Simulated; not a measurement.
An input:

```yaml
crystal:
  lattice:
    - [14.0, 0.0, 0.0]
    - [0.0, 14.4, 0.0]
    - [0.0, 0.0, 14.8]
  atoms:
    - { symbol: Mo, position: [0.5, 0.5, 0.5], spin: 4.0 }
  symmetry: { detect: false, time_reversal: true }
hamiltonian:
  xc: pbesol
  pseudopotentials:
    kind: paw
    paw:
      Mo: "pseudopotentials/Mo.paw"
basis:
  ecutwfc: 420
  fft_grid_basis: typed
kpoints:
  mp_grid: { grid: [1, 1, 1], shift: [0, 0, 0] }
magnetization:
  spin_polarized: true
scf:
  occupations: { method: fermi_dirac, width: 0.01 }
```

and its output:

```
Warning: the record states the generating functional pbe (its physics header spells it `PBE`), which answers neither for hamiltonian.xc's functional nor for the pbesol family's — results may be inconsistent (PPs are generated against a specific XC)
Engine: dft, x86_64-unknown-linux-gnu
Pseudopotentials: kind: paw
Pseudopotential: Mo, paw, valence charge 14, recommended cutoff 420 eV (normal) 
Functional definition: PBEsol
  exchange = pbesol_x
  correlation = pbesol_c
Crystal: 1 atoms, lattice volume = 2983.680 Å³
Basis set: ecut = 420 eV, 58327 PW (Γ)
Bands: 13, of which v1, the nominal top of the filled ones, is band 7 counted from 1 (6 counted from 0)
Symmetry: 1 space group operations
k-points: 1
Non-local potential: Mo, projectors of the file, l = 0: 3, l = 1: 2, l = 2: 2, l = 3: 1
PAW form: soft (Blöchl's): semilocal exchange-correlation on the pseudo side does not see the compensation charge
PAW frozen core: Mo, regenerated for the run's functional, and the local potential with it (the file was generated under x = pbe(κ = 0.804, μ = 0.2195149727645171), c = pbe(β = 0.06672455060314922))
PAW one-centre angular grid: Mo, 590 points (default); XC on 64 Gauss nodes
Initial density: superposition of atomic densities (neutral atoms: chi_scale 0, normalization atom)
Starting moments: Σ|m| = 4 μB on 1 of 1 site
Initial wavefunctions: pseudopotential atomic-orbital guess
Functional: x = pbesol(κ = 0.804, μ = 0.12345679012345678), c = pbesol(β = 0.046)
iter 1 solved again at ethr=3.87e-4 eV; its pass at ethr=3.10e-3 eV (dr2=5.41e-2 eV) is discarded
SCF iter   1: F=—  HF=-4890.052437 eV  |F-HF|=—  |Δ(HF+E_count)|=         —  Δρ=4.11e-3 (↑4.11e-3 ↓3.39e-3)  dr2=5.91e-2  dr2_m=3.84e-1  M=6.000 μB ∫|m|=6.006 μB  β_m=0.30  ethr=3.87e-4  ⟨swp⟩=1.0  Hψ=202  notcnv=0
Mixer restart at iter 1: flushing history
spin=Collinear: Resta preconditioning applied to the charge; magnetization (m = ρ↑ − ρ↓) channel mixes plain (no charge-response kernel on spin).
SCF iter   2: F=—  HF=-4890.190144 eV  |F-HF|=—  |Δ(HF+E_count)|=   1.38e-1  Δρ=2.62e-3 (↑2.62e-3 ↓2.37e-3)  dr2=1.14e-2  dr2_m=1.70e-1  M=6.000 μB ∫|m|=6.006 μB  β_m=0.56  ethr=3.87e-4  ⟨swp⟩=3.0  Hψ=46  notcnv=0
SCF iter   3: F=—  HF=-4890.339647 eV  |F-HF|=—  |Δ(HF+E_count)|=   1.50e-1  Δρ=4.92e-4 (↑4.92e-4 ↓3.28e-4)  dr2=4.36e-3  dr2_m=4.20e-3  M=6.000 μB ∫|m|=6.006 μB  β_m=0.53  ethr=8.11e-5  ⟨swp⟩=4.0  Hψ=64  notcnv=0
SCF iter   4: F=—  HF=-4890.348036 eV  |F-HF|=—  |Δ(HF+E_count)|=   8.39e-3  Δρ=7.12e-5 (↑6.66e-5 ↓7.12e-5)  dr2=8.61e-5  dr2_m=1.04e-4  M=6.000 μB ∫|m|=6.006 μB  β_m=0.77  ethr=3.12e-5  ⟨swp⟩=3.0  Hψ=59  notcnv=0  defer=3
SCF iter   5: F=—  HF=-4890.348395 eV  |F-HF|=—  |Δ(HF+E_count)|=   3.59e-4  Δρ=1.63e-5 (↑1.63e-5 ↓4.21e-6)  dr2=1.66e-5  dr2_m=1.12e-6  M=6.000 μB ∫|m|=6.006 μB  β_m=0.88  ethr=6.15e-7  ⟨swp⟩=3.5  Hψ=55  notcnv=0  defer=3
SCF iter   6: F=—  HF=-4890.348404 eV  |F-HF|=—  |Δ(HF+E_count)|=   9.49e-6  Δρ=6.62e-7 (↑6.62e-7 ↓4.73e-7)  dr2=2.75e-8  dr2_m=3.51e-9  M=6.000 μB ∫|m|=6.006 μB  β_m=0.87  ethr=1.18e-7  ⟨swp⟩=3.0  Hψ=50  notcnv=0  defer=3
iter 7 met the thresholds in force, and the SCF goes on: an eigenvalue changes by 19.89 meV, over its tolerance of 0.50 meV (output.eigenvalues, Limitations)
SCF iter   7: F=-4890.348405 eV  HF=-4890.348405 eV  |F-HF|=1.28e-7  |Δ(HF+E_count)|=   1.04e-6  Δρ=1.79e-7 (↑1.79e-7 ↓8.01e-8)  dr2=1.72e-9  dr2_m=1.67e-10  M=6.000 μB ∫|m|=6.006 μB  β_m=0.92  ethr=1.96e-10  ⟨swp⟩=1.0  Hψ=80  notcnv=0
iter 8 met the thresholds in force, and the SCF goes on: an eigenvalue changes by 5.30 meV, over its tolerance of 0.50 meV (output.eigenvalues, Limitations)
SCF iter   8: F=-4890.348405 eV  HF=-4890.348405 eV  |F-HF|=5.78e-9  |Δ(HF+E_count)|=   1.23e-7  Δρ=8.34e-8 (↑8.34e-8 ↓4.33e-8)  dr2=9.79e-10  dr2_m=3.41e-11  M=6.000 μB ∫|m|=6.006 μB  β_m=1.00  ethr=1.23e-11  ⟨swp⟩=1.0  Hψ=73  notcnv=0
Mixer restart at iter 8: flushing history
SCF iter   9: F=-4890.348405 eV  HF=-4890.348405 eV  |F-HF|=1.50e-9  |Δ(HF+E_count)|=   6.84e-9  Δρ=1.13e-7 (↑1.13e-7 ↓5.69e-8)  dr2=1.94e-9  dr2_m=5.76e-11  M=6.000 μB ∫|m|=6.006 μB  ethr=6.99e-12  ⟨swp⟩=1.0  Hψ=78  notcnv=0
SCF 1 converged in 9 iterations: F = -4890.348405 eV  dr2 = 1.94e-9
iteration 9: the least curvature of the free energy that was read at this close is 0.810 (0.936 in the run's own bands): not negative
SCF converged after 9 iterations
an eigenvalue changed by more than its tolerance at an iteration that met the thresholds in force, so the SCF went on 2 times, its first undamped step at iteration 8: the last check found none over its tolerance
Magnetization: 6.0000 μB (10.0000 up, 4.0000 down)
Absolute magnetization: 6.0060 μB (∫|ρ↑−ρ↓|, with the PAW one-centre terms)
Spin contamination: 0.0006 ħ² per cell (⟨S²⟩ above its minimum at these occupations)
Per-site moments (μB) at R_I (Å): [(5.999893477644156, 5.775)]
Free energy (F): -4890.348405 eV
Harris-Foulkes:  -4890.348405 eV  (|F-HF|=1.50e-9)
Internal energy: -4890.348405 eV  (E = F + TS)
E sigma→0 (E₀):  -4890.348405 eV
Fermi energy:    -2.978905 eV
--- Per-component energies (eV) ---
  E_band       = -377.879069
  E_kinetic    = 441.151844
  E_local      = -3164.106338  (includes V_loc(G=0)·N_el)
  E_nonlocal   = 153.486369
  E_hartree    = 1281.553643
  E_xc         = -177.418423
  E_vxc        = -221.833636  (∫ρ·V_xc dr)
  E_paw        = -3147.323144  (= ΣΔE_a)
  E_vpaw       = -149.684008  (= ΣTr[D̂ρ^β])
  E_aug_tail   = 0.000041  (compensation charges beyond the density's cutoff)
  E_ewald      = -277.901696
  E_core_change = 0.209299  (= ΣΔE_core)
  E_smearing   = -0.000000  (= −TS)
  E_closure    = -0.000000  (closes the sum)
  Σ components = -4890.348405   (vs F -4890.348405, Δ=0.00e0)
--- Band table (eV) ---
  k-point 0 ↑: bands = ["-64.5906", "-38.8860", "-38.8860", "-38.8860", "-4.5191", "-4.4303", "-4.4303", "-4.4303", "-4.4303", "-4.4303", "-1.1188", "-1.1176", "-1.1161"]
  k-point 0 ↓: bands = ["-62.0006", "-35.9863", "-35.9863", "-35.9863", "-1.5436", "-1.0548", "-1.0545", "-1.0543", "-1.0543", "-1.0543", "0.2204", "0.7341", "0.7656"]
```

Run time: the run behind this took 28 s of wall time on 2 threads (processor not recorded). The program was a development build.
